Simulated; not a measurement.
BaBr2 built on the 3R-MoS2 prototype, relaxed with r2SCAN+rVV10: 8 runs in a PAW code, each a construction of maximally localised Wannier functions. It is trigonal, R3m (No. 160); a = 4.633 Å, c = 19.542 Å in the conventional setting, 40.36 Å³ an atom. Ba has 6 Br at 3.23–3.24 Å; Br has 3 Ba at 3.23 Å; Br has 3 Ba at 3.24 Å. Spin-unpolarised throughout. Whether this structure exists isn't addressed.

```yaml
crystal:
  lattice:
    - [2.31648, 1.33742, 6.51410]
    - [-2.31648, 1.33742, 6.51410]
    - [0.00000, -2.67484, 6.51410]
  atoms:
    - { symbol: Ba, position: [0.00039, 0.00039, 0.00039] }
    - { symbol: Br, position: [0.42645, 0.42645, 0.42645] }
    - { symbol: Br, position: [0.23982, 0.23982, 0.23982] }
```

Windows count from the top of the filled bands; a dash means that no such window was set (without an outer window there is no disentanglement). Rows marked drawn have settings drawn at random (some not listed).

```csv
functional,SCF mesh,trial orbitals,functions,mesh,window (eV),frozen (eV),settings,Ω total (Å²),Ω invariant (Å²),largest spread (Å²),least projectability,"interpolation miss of the model's filled bands (eV, to the nearest computed level)"
PBE,6×6×6,"Br s, Br p",8,4×4×4,–,–,chosen,13.71,12.40,2.10,0.76,0.007
PBE,6×6×6,"Br s, Br p",8,6×6×6,–,–,chosen,14.24,12.99,2.18,0.76,0.001
r2SCAN,6×6×6,"Br s, Br p",8,4×4×4,–,–,chosen,13.35,12.01,2.03,0.77,0.006
r2SCAN,6×6×6,Br p,6,4×4×4,–,–,chosen,11.28,11.21,1.90,0.93,0.007
HSE06,4×4×4,"Br s, Br p",8,4×4×4,–,–,chosen,13.01,11.67,1.97,0.79,–
PBE,6×6×6,"Br s, Br p (plain search)",8,4×4×4,–,–,drawn,13.94,12.40,2.11,0.76,0.007
```

Problem. Estimate from these rows what the further settings give.
```
functional  SCF mesh  trial orbitals  functions   mesh  window (eV)  frozen (eV)  settings
       PBE     6×6×6            Br p          6  4×4×4            –            –    chosen
       PBE     6×6×6            Br p          6  7×7×7            –            –     drawn
```

Solution.
```tsv
functional	SCF mesh	trial orbitals	functions	mesh	window (eV)	frozen (eV)	settings	Ω total (Å²)	Ω invariant (Å²)	largest spread (Å²)	least projectability	interpolation miss of the model's filled bands (eV, to the nearest computed level)
PBE	6×6×6	Br p	6	4×4×4	–	–	chosen	11.56	11.49	1.94	0.92	0.008
PBE	6×6×6	Br p	6	7×7×7	–	–	drawn	12.07	12.02	2.02	0.92	0.000
```

For Br s, Br p with PBE the spread goes 13.71 Å² (4×4×4), 14.24 Å² (6×6×6): finite differences on a coarse mesh understate it.

Spin-orbit coupling is left out.

Timing: 8 timed runs behind this (inputs of 3 atoms) needed 3.6 to 98 s of wall time each (median 4.7 s), on 4 threads of Arm Neoverse V2. Launch command: `dft run input.yaml --threads 4 --pin off --max-ram 3686MiB --backend cpu --events-out ev --progress --plain --runs-dir out`. The hosts were shared with other jobs. The program was a development build.
